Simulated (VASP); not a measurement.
Runs of VASP 6.6.1 on NiSe2. Symmetry: Fm-3m, No. 225, cubic system. Conventional cell: a = 5.896 Å, b = 5.896 Å, c = 5.896 Å, α = 90.00°, β = 90.00°, γ = 90.00°. Around Ni (site symmetry m-3m) lie 8 Se at 2.55 Å. Se (site symmetry -43m) is surrounded by 4 Ni at 2.55 Å. The cell comes from a database or a generator and needn't be the stable form of this composition.

| spin | U | fixed moment (μB) | gap on the mesh (eV) | pressure (GPa) | moment (μB) |
| --- | --- | --- | --- | --- | --- |
| collinear, zero start | Ni d U = 3 eV | - | none | 6.1 | 0.00 |
| collinear, ferromagnetic start | Ni d U = 3 eV | - | none | 6.8 | 0.72 |
| collinear, random start | Ni d U = 3 eV | - | none | 6.8 | 0.72 |
| collinear, random start | Ni d U = 8 eV | - | none | (b) | 0.86 |
| off | Ni d U = 8 eV | - | none | 2.0 | - |
| collinear, ferromagnetic start | Ni d U = 3 eV | 1 | - | (a) | 1.00 |
| collinear, ferromagnetic start | Ni d U = 8 eV | 3 | - | 14.2 | 3.00 |

Alike in all rows: task single point; level PBE+U; potentials or basis VASP PAW PBE potentials, release 64 (Ni, Se); cell as given; k mesh 6 × 6 × 6; cutoff (eV) 520; smearing gaussian 0.05 eV.

**Question.** Estimate the missing entries.

**Answer.** (a) 7.4; (b) 4.9.

Caveats: a cell with one magnetic atom can't hold antiferromagnetic order, which such compounds often take (some runs); the total moment is fixed, so each spin has its own Fermi level (some runs); U without spin polarisation on a metal has little footing (some runs); the moment is held away from its start (some runs).

A k mesh can miss the band edges, and the runs leave out spin-orbit coupling on Se.

A gap of «none» marks a metal or a gap under the smearing width.

Run times: 7 timed runs behind this (PBE+U single point; inputs of 3 atoms) took 42 s to 1.8 min of wall time each (median 82 s), on one MPI rank of AMD EPYC 7571. Launch command: `mpirun -np 1 vasp_std > vasp.out`. The hosts were shared with other jobs.
